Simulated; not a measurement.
Be2C in the antifluorite structure, relaxed with r2SCAN, was run under altered settings. All numbers are computed, without spin polarisation but where a row says otherwise.

```
CELL_PARAMETERS angstrom
0.00000 2.16049 2.16049
2.16049 0.00000 2.16049
2.16049 2.16049 0.00000
ATOMIC_POSITIONS crystal
C 0.00000 0.00000 0.00000
Be 0.25000 0.25000 0.25000
Be 0.75000 0.75000 0.75000
```

The base run's other keys:
```yaml
kpoints:
  mp_grid: { grid: [4, 4, 4] }
hamiltonian:
  xc: hse06
scf:
  occupations: { method: fixed }
  n_extra_bands: 4
```

It takes 10 iterations with 411 plane waves at 420 eV and 8 k points, and leaves a mean stress of -2.10 GPa. The gap over this mesh is 1.922 eV.

Outcomes, with energy and stress as changes against the base:
```csv
setting,outcome,ΔF (meV/atom),Δ mean stress (GPa),gap on the mesh (eV),iterations
hamiltonian.xc: cam_b3lyp,converged,–,-2.0,5.101,11
"PBE hybrid, exx coeff 0.2, omega 0.3 1/Å",converged,–,+0.8,1.607,9
"PBE hybrid, exx coeff 0.35, omega 0.1 1/Å",converged,–,-1.3,2.699,10
"scf.exx.q_mesh: [5, 5, 5]",refused,–,–,–,–
scf.occupations: fermi_dirac 0.001,converged,0.0,0.0,1.922,9
scf.n_extra_bands: 5000,refused,–,–,–,–
```
A dash marks a value that wasn't obtained or can't be compared. Stress is positive in compression.

- hamiltonian.xc: cam_b3lyp. The mean stress moves by -2.0 GPa and the gap on the mesh by +3.179 eV (to 5.101). It's another functional on the same cell, so totals aren't comparable.
- PBE hybrid, exx coeff 0.2, omega 0.3 1/Å. That is 20 % exact exchange, screened with ω = 0.3 1/Å, against HSE06's 25 % screened at 0.208 1/Å. The mean stress moves by +0.8 GPa and the gap on the mesh by -0.315 eV (to 1.607). Totals of different functionals aren't comparable.
- PBE hybrid, exx coeff 0.35, omega 0.1 1/Å. That is 35 % exact exchange, screened with ω = 0.1 1/Å, against HSE06's 25 % screened at 0.208 1/Å. The mean stress moves by -1.3 GPa and the gap on the mesh by +0.776 eV (to 2.699). Totals of different functionals aren't comparable. The program warns that on this mesh the truncation of the exchange isn't bounded, so part of the change can be an error of the mesh.
- scf.exx.q_mesh: [5, 5, 5]. The program doesn't start. Error: invalid value for `scf.exx.q_mesh`: must divide elementwise kpoints.mp_grid.grid
- scf.n_extra_bands: 5000. The input is refused before any iteration. Error: inconsistent input (scf.n_extra_bands, basis.ecutwfc, kpoints): n_bands = 5004 exceeds the smallest per-k basis n_pw = 375 (k-point 3, counted from 0 among those solved) — raise basis.ecutwfc or lower scf.n_extra_bands

Within 1 meV an atom, 0.1 GPa and 0.005 eV of the base stay: scf.occupations: fermi_dirac 0.001.

The program warns that its thresholds are loose for a hybrid's stress.

The meshes of the hybrids are coarse, so their gaps aren't converged to the digits shown.
